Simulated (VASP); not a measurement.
# WSe2 on 6 metals

How strongly do Au, Ag, Al, Pd, Pt and Os bind WSe2, and where do they put its Fermi level?

Calculated with VASP 6.6.1; optB86b-vdW, no spin polarisation; plane waves and PAW (W_sv, Se), in the first sound run; inputs show where later runs differ.

## Step 1: Starting point

The cell holds 3 atoms: 1 W and 2 Se. Cell: a = 3.300 Å, b = 3.300 Å, c = 22.000 Å, α = 90.0°, β = 90.0°, γ = 120.0°. Vacuum lies along c.

Coordinates:

```cif
data_structure
_symmetry_space_group_name_H-M 'P 1'
_symmetry_Int_Tables_number 1
_cell_length_a 3.3000
_cell_length_b 3.3000
_cell_length_c 22.0000
_cell_angle_alpha 90.000
_cell_angle_beta 90.000
_cell_angle_gamma 120.000
_cell_volume 207.48
loop_
_atom_site_label
_atom_site_type_symbol
_atom_site_fract_x
_atom_site_fract_y
_atom_site_fract_z
_atom_site_occupancy
W1 W 0.33333 0.66667 0.50000 1
Se2 Se 0.66667 0.33333 0.42409 1
Se3 Se 0.66667 0.33333 0.57591 1
```

## Step 2: Relax the free sheet, optB86b-vdW

The sheet sets the in-plane lattice; the metals are strained to it.

Level: optB86b-vdW, no spin polarisation; plane waves and PAW (W_sv, Se).

Input file INCAR:

```
SYSTEM = WSe2
PREC = Accurate
ENCUT = 330
EDIFF = 1E-06
NELM = 120
ISMEAR = 0
SIGMA = 0.05
LREAL = Auto
ALGO = Normal
GGA = MK
AGGAC = 0
LUSE_VDW = .TRUE.
PARAM1 = 0.1234
PARAM2 = 1
LASPH = .TRUE.
NBANDS = 19
LORBIT = 11
LWAVE = .FALSE.
LCHARG = .FALSE.
KPAR = 16
IBRION = 2
NSW = 40
ISIF = 3
EDIFFG = -0.01
POTIM = 0.4
LATTICE_CONSTRAINTS = .TRUE. .TRUE. .FALSE.
```

Input file POSCAR:

```
WSe2
1.0
    3.3000000000      0.0000000000      0.0000000000
   -1.6500000000      2.8578838325      0.0000000000
    0.0000000000      0.0000000000     22.0000000000
W Se
1 2
Direct
    0.3333333333      0.6666666667      0.5000000000
    0.6666666667      0.3333333333      0.4240909091
    0.6666666667      0.3333333333      0.5759090909
```

Input file KPOINTS:

```
Automatic mesh
0
Gamma
12 12 1
0 0 0
```

PAW data sets: W_sv and Se (PBE family, release 64).

Launch:

```sh
$ mpirun -np 16 vasp_std
```

Output:

```text
[banner, memory and clock lines left out]
running   16 mpi-ranks, on    1 nodes
[...]
|                                                                             |
|           W    W    AA    RRRRR   N    N  II  N    N   GGGG   !!!           |
|           W    W   A  A   R    R  NN   N  II  NN   N  G    G  !!!           |
|           W    W  A    A  R    R  N N  N  II  N N  N  G       !!!           |
|           W WW W  AAAAAA  RRRRR   N  N N  II  N  N N  G  GGG   !            |
|           WW  WW  A    A  R   R   N   NN  II  N   NN  G    G                |
|           W    W  A    A  R    R  N    N  II  N    N   GGGG   !!!           |
|                                                                             |
|     For optimal performance we recommend to set                             |
|       NCORE = 2 up to number-of-cores-per-socket                            |
|     NCORE specifies how many cores store one orbital (NPAR=cpu/NCORE).      |
|     This setting can greatly improve the performance of VASP for DFT.       |
[...]
LDA part: xc-table for (Slater+PW92), standard interpolation
 POSCAR, INCAR and KPOINTS ok, starting setup
[...]
entering main loop
       N       E                     dE             d eps       ncg     rms          rms(c)
DAV:   1     0.147339385511E+03    0.14734E+03   -0.11291E+04   882   0.763E+02
DAV:   2    -0.448657404106E+01   -0.15183E+03   -0.14860E+03   960   0.206E+02
DAV:   3    -0.162493673263E+02   -0.11763E+02   -0.11706E+02   990   0.573E+01
DAV:   4    -0.164081361713E+02   -0.15877E+00   -0.15846E+00   939   0.758E+00
[...]
DAV:  17    -0.154417489020E+02   -0.14340E-04   -0.13377E-06   761   0.493E-03    0.766E-04
DAV:  18    -0.154417559818E+02   -0.70798E-05   -0.90469E-07   588   0.330E-03    0.653E-04
DAV:  19    -0.154417567725E+02   -0.79069E-06   -0.27297E-07   611   0.182E-03
   1 F= -.15441757E+02 E0= -.15441757E+02  d E =-.154418E+02
[... from here on, the cycles between the ionic steps are left out ...]
   2 F= -.15444627E+02 E0= -.15444627E+02  d E =-.287021E-02
   3 F= -.15444745E+02 E0= -.15444745E+02  d E =-.298818E-02
   4 F= -.15446013E+02 E0= -.15446013E+02  d E =-.126804E-02
   5 F= -.15446227E+02 E0= -.15446227E+02  d E =-.148221E-02
[...]
reached required accuracy - stopping structural energy minimisation
```

Run time: 4.3 min. Hardware: 16 MPI ranks of Intel Xeon Platinum 8488C (Sapphire Rapids), shared host; peak memory 8.8 GiB.

Lines that name or quote the potential files are left out of all logs, and their timing lines are given in words.

OUTCAR, selected parts (step 2):

```text
  Total        0.0116453      0.0116453     -0.0827684      0.0000000     -0.0000000      0.0000000
  in kB        0.0901906      0.0901906     -0.6410275      0.0000000     -0.0000000      0.0000000
  external PRESSURE =      -0.1535487 kB  Pullay stress =       0.0000000 kB

 POSITION                                       TOTAL-FORCE (eV/Angst)
 -----------------------------------------------------------------------------------
     -0.00000      1.90244     11.00000         0.000000     -0.000000      0.000000
      1.64757      0.95122      9.31217        -0.000000     -0.000000      0.002407
      1.64757      0.95122     12.68783        -0.000000      0.000000     -0.002407
 -----------------------------------------------------------------------------------
    total drift:                                0.000008     -0.000005     -0.000000

  FREE ENERGIE OF THE ION-ELECTRON SYSTEM (eV)
  ---------------------------------------------------
  free  energy   TOTEN  =       -15.4462271622 eV

  energy  without entropy=      -15.4462271622  energy(sigma->0) =      -15.44622716

 reached required accuracy - stopping structural energy minimisation

[... 3 further parts left out ...]
[key lines of the parts left out:]
E-fermi :  -1.7002
```

Numbers from this step:

- energy(sigma→0) of the program: -15.4462 eV
- volume: 206.871 Å³
- ionic steps: 5

## Step 3: Levels of the free sheet, optB86b-vdW

The free sheet gives its levels against the core potential of W.

Level: optB86b-vdW, no spin polarisation; plane waves and PAW (W_sv, Se).

System, named by how it was started: 2H-WSe2 monolayer. The cell holds 9 atoms: 3 W and 6 Se. Its edges and angles: a = 5.707 Å, b = 5.707 Å, c = 22.000 Å, α = 90.0°, β = 90.0°, γ = 120.0°. It derives from WSe2 (2H-WSe2 monolayer). Vacuum lies along c.

Input file INCAR:

```
SYSTEM = WSe2
PREC = Normal
ENCUT = 330
EDIFF = 1E-06
NELM = 120
ISMEAR = 0
SIGMA = 0.05
LREAL = .FALSE.
ALGO = Fast
GGA = MK
AGGAC = 0
LUSE_VDW = .TRUE.
PARAM1 = 0.1234
PARAM2 = 1
LASPH = .TRUE.
NBANDS = 61
LORBIT = 11
LWAVE = .FALSE.
LCHARG = .FALSE.
KPAR = 8
NCORE = 2
IDIPOL = 3
LDIPOL = .TRUE.
DIPOL = 0.5 0.5 0.5
LVHAR = .TRUE.
LVACPOTAV = .TRUE.
NEDOS = 1500
```

Input file POSCAR:

```
WSe2
1.0
    4.9426966364      2.8536672335      0.0000000000
   -4.9426966363      2.8536672335      0.0000000000
    0.0000000000      0.0000000000     22.0000000000
W Se
3 6
Direct
    0.3333333333      0.3333333334      0.5000000000
    0.6666666667      0.0000000000      0.5000000000
    0.0000000000      0.6666666667      0.5000000000
    0.3333333333      0.0000000000      0.4232806591
    0.6666666667      0.6666666666      0.4232806591
    0.0000000000      0.3333333333      0.4232806591
    0.3333333333      0.0000000000      0.5767193409
    0.6666666667      0.6666666666      0.5767193409
    0.0000000000      0.3333333333      0.5767193409
```

Input file KPOINTS:

```
Automatic mesh
0
Gamma
9 9 1
0 0 0
```

Launch:

```sh
$ mpirun -np 16 vasp_std
```

Output:

```text
[banner, memory and clock lines left out]
running   16 mpi-ranks, on    1 nodes
[...]
[... a notice as in an earlier step ...]

 [... a notice as in an earlier step ...]

 LDA part: xc-table for (Slater+PW92), standard interpolation
 POSCAR, INCAR and KPOINTS ok, starting setup
[...]
entering main loop
       N       E                     dE             d eps       ncg     rms          rms(c)
DAV:   1     0.528618032424E+03    0.52862E+03   -0.31928E+04  1736   0.721E+02
DAV:   2     0.138503785304E+01   -0.52723E+03   -0.50239E+03  1942   0.214E+02
DAV:   3    -0.481489503382E+02   -0.49534E+02   -0.48855E+02  1920   0.628E+01
DAV:   4    -0.492628404618E+02   -0.11139E+01   -0.11087E+01  1835   0.102E+01
[...]
RMM:  19    -0.463354634727E+02   -0.10488E-04   -0.21088E-06  1500   0.911E-03    0.403E-04
RMM:  20    -0.463354673050E+02   -0.38323E-05   -0.76426E-07  1355   0.574E-03    0.266E-04
RMM:  21    -0.463354674540E+02   -0.14896E-06   -0.16167E-07  1144   0.230E-03
|                                                                             |
|           W    W    AA    RRRRR   N    N  II  N    N   GGGG   !!!           |
|           W    W   A  A   R    R  NN   N  II  NN   N  G    G  !!!           |
|           W    W  A    A  R    R  N N  N  II  N N  N  G       !!!           |
|           W WW W  AAAAAA  RRRRR   N  N N  II  N  N N  G  GGG   !            |
|           WW  WW  A    A  R   R   N   NN  II  N   NN  G    G                |
|           W    W  A    A  R    R  N    N  II  N    N   GGGG   !!!           |
|                                                                             |
|     Did not find any points to average over, which means that no vacuum     |
|     field-free region was found. Please increase the size of  your cell     |
|     in the dimension of the dipole correction to obtain accurate            |
|     workfunction values.                                                    |
|                                                                             |

   1 F= -.46335467E+02 E0= -.46335467E+02  d E =-.531909E-11
```

Elapsed: 79 s, on 16 MPI ranks; peak memory 8.1 GiB; 19 min of CPU time.

From OUTCAR (step 3):

```text
  LATTYP: Found a hexagonal cell.
 ALAT       =     5.7073344671
 C/A-ratio  =     3.8546891070

 Subroutine GETGRP returns: Found 12 space group operations
 (whereof 12 operations were pure point group operations)

The static configuration has the point symmetry D_3h.

 Found     12 irreducible k-points:

   k-points           NKPTS =     12   k-points in BZ     NKDIM =     12   number of bands    NBANDS=     61

   dimension x,y,z NGX =    28 NGY =   28 NGZ =   98
   dimension x,y,z NGXF=    56 NGYF=   56 NGZF=  196

   ENCUT  =  330.0 eV  24.25 Ry    4.92 a.u.   8.45  8.45 32.59*2*pi/ulx,y,z

   NELECT =      78.0000    total number of electrons

 dipolmoment           0.000000      0.000000     -0.000000 electrons x Angstroem

 E-fermi :  -1.7708

 k-point     1 :       0.0000    0.0000    0.0000
  band No.  band energies     occupation
    ...
     35      -3.1390      2.00000
     36      -3.1390      2.00000
     37      -2.3919      2.00000
     38      -1.9870      2.00000
     39      -1.9870      2.00000
     40      -0.3463      0.00000
     41      -0.3463      0.00000
     42       0.7915      0.00000
     43       0.7915      0.00000
     44       0.9856      0.00000
    ...

 k-point     2 :       0.1111   -0.0000    0.0000
  band No.  band energies     occupation
    ...
     35      -3.2548      2.00000
     36      -3.1123      2.00000
     37      -2.4035      2.00000
     38      -2.1410      2.00000
     39      -2.1132      2.00000
     40      -0.1697      0.00000
     41      -0.1604      0.00000
     42       0.8103      0.00000
     43       0.8219      0.00000
     44       0.8488      0.00000
    ...

Total vdW correction in eV:     11.6050487

  Total        0.0363448      0.0363448     -0.2553295      0.0000000     -0.0000000      0.0000000
  in kB        0.0938280      0.0938280     -0.6591613      0.0000000     -0.0000000      0.0000000
  external PRESSURE =      -0.1571684 kB  Pullay stress =       0.0000000 kB

  energy-cutoff  :      330.00
  volume of cell :      620.61
      direct lattice vectors                 reciprocal lattice vectors
     4.942696636  2.853667233  0.000000000     0.101159354  0.175213141  0.000000000
    -4.942696636  2.853667233  0.000000000    -0.101159354  0.175213141  0.000000000
     0.000000000  0.000000000 22.000000000     0.000000000  0.000000000  0.045454545

 POSITION                                       TOTAL-FORCE (eV/Angst)
 -----------------------------------------------------------------------------------
     -0.00000      1.90244     11.00000        -0.000000     -0.000000     -0.000000
      3.29513      1.90244     11.00000         0.000000      0.000000     -0.000000
     -3.29513      1.90244     11.00000        -0.000000      0.000000     -0.000000
      1.64757      0.95122      9.31217        -0.000000     -0.000000      0.002578
      0.00000      3.80489      9.31217        -0.000000     -0.000000      0.002578
     -1.64757      0.95122      9.31217         0.000000     -0.000000      0.002578
      1.64757      0.95122     12.68783        -0.000000     -0.000000     -0.002578
      0.00000      3.80489     12.68783        -0.000000      0.000000     -0.002578
     -1.64757      0.95122     12.68783         0.000000     -0.000000     -0.002578
 -----------------------------------------------------------------------------------
    total drift:                                0.000000     -0.000065     -0.000000

  FREE ENERGIE OF THE ION-ELECTRON SYSTEM (eV)
  ---------------------------------------------------
  free  energy   TOTEN  =       -46.3354674540 eV

  energy  without entropy=      -46.3354674540  energy(sigma->0) =      -46.33546745

Total vdW correction in eV:     11.6050495

 vacuum level on the upper side and lower side of the slab         3.274         3.274

 total charge
# of ion       s       p       d       tot
------------------------------------------
    1        2.310   6.273   3.378  11.961
    2        2.310   6.273   3.378  11.961
    3        2.310   6.273   3.378  11.961
    4        1.478   2.348   0.067   3.893
    5        1.478   2.348   0.067   3.893
    6        1.478   2.348   0.067   3.893
    7        1.478   2.348   0.067   3.893
    8        1.478   2.348   0.067   3.893
    9        1.478   2.348   0.067   3.893
--------------------------------------------------
tot         15.795  32.909  10.536  59.240

[... 7 further parts left out ...]
```

Numbers from this step:

- energy(sigma→0) of the program: -46.3355 eV
- highest filled level below the vacuum, upper and lower side: 5.26, 5.26 eV

## Step 4: Relax the metal slab, optB86b-vdW

One member in full, Os: the two lower layers are held.

Level: optB86b-vdW; plane waves and PAW (Os).

System, named by how it was started: Os slab. The cell holds 16 atoms: 16 Os. Cell: a = 5.707 Å, b = 5.707 Å, c = 29.349 Å, α = 90.0°, β = 90.0°, γ = 120.0°. It derives from Os. Vacuum lies along c.

Input file INCAR:

```
SYSTEM = Os
PREC = Normal
ENCUT = 330
EDIFF = 1E-05
NELM = 120
ISMEAR = 1
SIGMA = 0.1
LREAL = Auto
ALGO = Fast
GGA = MK
AGGAC = 0
LUSE_VDW = .TRUE.
PARAM1 = 0.1234
PARAM2 = 1
LASPH = .TRUE.
NBANDS = 80
LORBIT = 11
LWAVE = .FALSE.
LCHARG = .FALSE.
KPAR = 4
IBRION = 2
NSW = 30
ISIF = 2
EDIFFG = -0.03
POTIM = 0.4
MAXMIX = 40
IDIPOL = 3
LDIPOL = .TRUE.
DIPOL = 0.5 0.5 0.379
```

Input file POSCAR:

```
Os
1.0
    4.9426966360      2.8536672340      0.0000000000
   -4.9426966360      2.8536672340      0.0000000000
    0.0000000000      0.0000000000     29.3494608640
Os
16
Selective dynamics
Direct
    0.0000000000      0.0000000000      0.2725774090  F F F
    0.0000000000      0.5000000000      0.2725774090  F F F
    0.5000000000      0.0000000000      0.2725774090  F F F
    0.5000000000      0.5000000000      0.2725774090  F F F
    0.1666666670      0.3333333330      0.3438315270  F F F
    0.1666666670      0.8333333330      0.3438315270  F F F
    0.6666666670      0.3333333330      0.3438315270  F F F
    0.6666666670      0.8333333330      0.3438315270  F F F
    0.0000000000      0.0000000000      0.4150856460  T T T
    0.0000000000      0.5000000000      0.4150856460  T T T
    0.5000000000      0.0000000000      0.4150856460  T T T
    0.5000000000      0.5000000000      0.4150856460  T T T
    0.1666666670      0.3333333330      0.4863397640  T T T
    0.1666666670      0.8333333330      0.4863397640  T T T
    0.6666666670      0.3333333330      0.4863397640  T T T
    0.6666666670      0.8333333330      0.4863397640  T T T
```

Input file KPOINTS:

```
Automatic mesh
0
Gamma
6 6 1
0 0 0
```

Potentials, in the order of the species: Os (PBE family, release 64).

Launch:

```sh
$ mpirun -np 4 vasp_std
```

Output:

```text
[banner, memory and clock lines left out]
running    4 mpi-ranks, on    1 nodes
[...]
[... a notice as in an earlier step ...]

 [... a notice as in an earlier step ...]

 LDA part: xc-table for (Slater+PW92), standard interpolation
 POSCAR, INCAR and KPOINTS ok, starting setup
[...]
entering main loop
       N       E                     dE             d eps       ncg     rms          rms(c)
DAV:   1     0.779364595192E+03    0.77936E+03   -0.38649E+04  1120   0.902E+02
DAV:   2    -0.404366529674E+02   -0.81980E+03   -0.76131E+03  1544   0.296E+02
DAV:   3    -0.135016732986E+03   -0.94580E+02   -0.89965E+02  1320   0.998E+01
DAV:   4    -0.141879729183E+03   -0.68630E+01   -0.66263E+01  1752   0.233E+01
[...]
RMM:  17    -0.130251296362E+03    0.17391E-03   -0.68670E-04  1493   0.476E-02    0.218E-02
RMM:  18    -0.130251271408E+03    0.24954E-04   -0.12578E-04  1041   0.204E-02    0.142E-02
RMM:  19    -0.130251278676E+03   -0.72679E-05   -0.39195E-05   791   0.139E-02
   1 F= -.13025128E+03 E0= -.13025561E+03  d E =-.130251E+03
[... from here on, the cycles between the ionic steps are left out ...]
   2 F= -.13031335E+03 E0= -.13031651E+03  d E =-.620729E-01
   3 F= -.13031375E+03 E0= -.13031707E+03  d E =-.624714E-01
   4 F= -.13031373E+03 E0= -.13031700E+03  d E =-.624493E-01
   5 F= -.13031433E+03 E0= -.13031765E+03  d E =-.605234E-03
   6 F= -.13031534E+03 E0= -.13031876E+03  d E =-.161134E-02
   7 F= -.13031540E+03 E0= -.13031882E+03  d E =-.166753E-02
[...]
reached required accuracy - stopping structural energy minimisation
```

Run time: 12 min. Hardware: 4 MPI ranks; peak memory 3.9 GiB.

OUTCAR, selected parts (step 4):

```text
  Total      -55.7247924    -55.7247924     -6.5444342      0.0000000      0.0000000      0.0000000
  in kB     -107.8354694   -107.8354695    -12.6644193      0.0000000      0.0000000      0.0000000
  external PRESSURE =     -76.1117861 kB  Pullay stress =       0.0000000 kB

 POSITION                                       TOTAL-FORCE (eV/Angst)
 -----------------------------------------------------------------------------------
      0.00000      0.00000      8.00000         0.000000      0.000000      0.618682
     -2.47135      1.42683      8.00000         0.000000      0.000000      0.618682
      2.47135      1.42683      8.00000         0.000000      0.000000      0.618682
      0.00000      2.85367      8.00000         0.000000     -0.000000      0.618682
     -0.82378      1.42683     10.09127         0.000000     -0.000000     -0.607854
     -3.29513      2.85367     10.09127        -0.000000      0.000000     -0.607854
      1.64757      2.85367     10.09127        -0.000000     -0.000000     -0.607854
     -0.82378      4.28050     10.09127        -0.000000     -0.000000     -0.607854
      0.00000      0.00000     12.20279         0.000000      0.000000     -0.028533
     -2.47135      1.42683     12.20279         0.000000      0.000000     -0.028533
     -2.47135      4.28050     12.20279         0.000000      0.000000     -0.028533
      0.00000      2.85367     12.20279         0.000000      0.000000     -0.028533
     -0.82378      1.42683     14.24308        -0.000000      0.000000      0.017705
     -3.29513      2.85367     14.24308        -0.000000      0.000000      0.017705
      1.64757      2.85367     14.24308        -0.000000      0.000000      0.017705
     -0.82378      4.28050     14.24308        -0.000000     -0.000000      0.017705
 -----------------------------------------------------------------------------------
    total drift:                               -0.000007     -0.000000     -0.015216

  FREE ENERGIE OF THE ION-ELECTRON SYSTEM (eV)
  ---------------------------------------------------
  free  energy   TOTEN  =      -130.3153955512 eV

  energy  without entropy=     -130.3256810797  energy(sigma->0) =     -130.31882406

[... 1 part as in an earlier step ...]

[... 3 further parts left out ...]
[key lines of the parts left out:]
E-fermi :  -1.3763
```

This run gave:

| Quantity | Value |
| --- | --- |
| energy(sigma→0) of the program | -130.3188 eV |
| ionic steps | 7 |

(Part 1 of 3 ends here.)

[Lines on the potential files, build, host, timing and source positions are cut from VASP's logs without a mark.]

[Logs are printed without paths, hosts, clocks, repeated set-up lines and the standing remarks that a program may print on its own settings, such as how far it seeks lower states.]

[Hosts, paths, dates, database ids (printed as entryN), source tags and the programs' standing remarks are cut or masked in the printed files.]

[In band tables of VASP the shares of atoms and orbitals are scaled to a sum of 1 inside the atoms' spheres.]
